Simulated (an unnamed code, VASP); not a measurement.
## One calculation of Ni, two programs

```xyz
2
Lattice="0.0000 2.4727 2.4727 2.4727 0.0000 2.4727 2.4727 2.4727 0.0000" Properties=species:S:1:pos:R:3 pbc="T T T"
Ni    0.6182    0.6182    0.6182
Ni    4.3273    4.3273    4.3273
```

Alike in both runs: task single point; functional RPBE; k mesh 12 × 12 × 12; occupations fermi-dirac, width 0.1 eV; no spin polarisation.

|  | VASP | unnamed code |
| --- | --- | --- |
| version | VASP 6.6.1 | unnamed code |
| potentials or method | VASP PAW PBE potentials, release 64 (Ni) | plane waves (420 eV) with PAW, scalar-relativistic |
| plane-wave cutoff (eV) | 520 | 420 |
| valence electrons in the cell | 20 | 36 |

|  | VASP | unnamed code | unnamed code less VASP |
| --- | --- | --- | --- |
| pressure (GPa) | 13.7 | 13.9 | +0.20 |

The two sets of potentials don't hold the same shells in valence.

Caveats: the PAW data sets were made with another functional, which shifts forces and pressure a little (VASP); the run has no spin polarisation. Spin polarisation is off, so any magnetic state and its effect on volume and gap are missing.

How long it took:

|  | VASP | unnamed code |
| --- | --- | --- |
| wall time | not given | 1.9 s |
| run on | 1 core | 2 threads |
| processor | Intel Xeon Platinum 8488C (Sapphire Rapids) | Arm Neoverse N1 |
| launch command | `mpirun -np 1 vasp_std > vasp.out` | not recorded |

Each run was timed once on a host shared with other jobs, which can slow it. A run may also have computed things that aren't shown. The unnamed code was a development build. These times show the scale of the cost.
